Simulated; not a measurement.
Input

```yaml
crystal:
  lattice:
    - [2.6835732805, 0.0, 0.0]
    - [0.0, 2.6835732805, 0.0]
    - [0.0, 0.0, 2.6835732805]
  atoms:
    - { symbol: Pd, position: [0.0, 0.0, 0.0] }
hamiltonian:
  xc: pbe
  pseudopotentials:
    kind: paw
    paw:
      Pd: "pseudopotentials/Pd.paw"
basis:
  ecutwfc: 420
  fft_grid_basis: typed
kpoints:
  mp_grid: { grid: [13, 13, 13], shift: [0, 0, 0] }
magnetization:
  spin_polarized: false
scf:
  occupations: { method: fermi_dirac, width: 0.1 }
  lower_state_search: "off"
output:
  stress: true
```

Terminal output

```
Engine: dft, x86_64-unknown-linux-gnu
Pseudopotentials: kind: paw
Pseudopotential: Pd, paw, valence charge 18, recommended cutoff 420 eV (normal) 
Functional definition: PBE
  parameter kappa = 0.804
  parameter beta = 0.06672455060314922
  exchange = pbe_x(kappa = kappa, mu = beta*pi^2/3)
  correlation = pbe_c(beta = beta)
Crystal: 1 atoms, lattice volume = 19.326 Å³
Basis set: ecut = 420 eV, 389 PW (Γ)
Bands: 13, of which v1, the nominal top of the filled ones, is band 9 counted from 1 (8 counted from 0)
Symmetry: 48 space group operations
Space group: Pm-3m (ITA 221), of the structure as read, at distance tolerance 2.7e-5 Å
k-points: 84 of 2197
Non-local potential: Pd, projectors of the file, l = 0: 2, l = 1: 2, l = 2: 2, l = 3: 1
PAW form: soft (Blöchl's): semilocal exchange-correlation on the pseudo side does not see the compensation charge
PAW one-centre angular grid: Pd, 590 points (default); XC on 64 Gauss nodes
Initial density: superposition of atomic densities (neutral atoms: chi_scale 0, normalization atom), corrected by the library's trained network
Initial wavefunctions: pseudopotential atomic-orbital guess
Functional: x = pbe(κ = 0.804, μ = 0.2195149727645171), c = pbe(β = 0.06672455060314922)
SCF iter   1: F=—  HF=-6972.330636 eV  |F-HF|=—  |Δ(HF+E_count)|=         —  Δρ=6.01e-3  dr2=1.63e-3  ethr=1.77e-3  ⟨swp⟩=5.0  Hψ=6237  notcnv=0
SCF iter   2: F=—  HF=-6972.330391 eV  |F-HF|=—  |Δ(HF+E_count)|=   2.45e-4  Δρ=2.98e-3  dr2=3.10e-4  ethr=9.03e-6  ⟨swp⟩=1.2  Hψ=1814  notcnv=0
SCF iter   3: F=—  HF=-6972.330482 eV  |F-HF|=—  |Δ(HF+E_count)|=   9.14e-5  Δρ=9.77e-4  dr2=1.71e-4  ethr=1.72e-6  ⟨swp⟩=2.4  Hψ=1795  notcnv=0
SCF iter   4: F=—  HF=-6972.330440 eV  |F-HF|=—  |Δ(HF+E_count)|=   4.24e-5  Δρ=1.29e-4  dr2=9.38e-7  ethr=9.52e-7  ⟨swp⟩=2.2  Hψ=1510  notcnv=0
SCF iter   5: F=—  HF=-6972.330441 eV  |F-HF|=—  |Δ(HF+E_count)|=   7.69e-7  Δρ=2.07e-5  dr2=3.92e-8  ethr=5.21e-9  ⟨swp⟩=2.2  Hψ=1659  notcnv=0
SCF iter   6: F=-6972.330441 eV  HF=-6972.330441 eV  |F-HF|=1.01e-9  |Δ(HF+E_count)|=   1.04e-8  Δρ=6.02e-6  dr2=3.54e-9  ethr=2.18e-10  ⟨swp⟩=2.1  Hψ=3292  notcnv=0
SCF 1 converged in 6 iterations: F = -6972.330441 eV  dr2 = 3.54e-9
SCF converged after 6 iterations
Free energy (F): -6972.330441 eV
Harris-Foulkes:  -6972.330441 eV  (|F-HF|=1.01e-9)
Internal energy: -6972.282219 eV  (E = F + TS)
E sigma→0 (E₀):  -6972.306330 eV
Entropy (-TS):   -0.048222 eV (-48.222 meV/atom)
Fermi energy:    13.802991 eV
--- Per-component energies (eV) ---
  E_band       = -235.938963
  E_kinetic    = 512.738498
  E_local      = -2210.481493  (includes V_loc(G=0)·N_el)
  E_nonlocal   = 218.000002
  E_hartree    = 891.997767
  E_xc         = -167.272725
  E_vxc        = -209.650576  (∫ρ·V_xc dr)
  E_paw        = -3750.894504  (= ΣΔE_a)
  E_vpaw       = -330.543164  (= ΣTr[D̂ρ^β])
  E_aug_tail   = 0.000226  (compensation charges beyond the density's cutoff)
  E_ewald      = -2466.369991
  E_smearing   = -0.048222  (= −TS)
  E_closure    = 0.000000  (closes the sum)
  Σ components = -6972.330441   (vs F -6972.330441, Δ=0.00e0)
--- Stress (GPa, compression-positive) ---
       -7.637644      -0.000000       0.000000
        0.000000      -7.637644       0.000000
       -0.000000       0.000000      -7.637644
  P = ⅓ Tr σ = -7.6376 GPa (-76.376 kbar)
```

Launched by

```sh
dft run input.yaml --threads 1 --pin off --max-ram 3584MiB --backend cpu --events-out ev --progress --plain --runs-dir out
```

On 1 thread of Intel(R) Xeon(R) Platinum 8259CL CPU @ 2.50GHz (Skylake/Cascade Lake) (shared host) this took about 2.6 s of wall time and 2.1 s of CPU time.
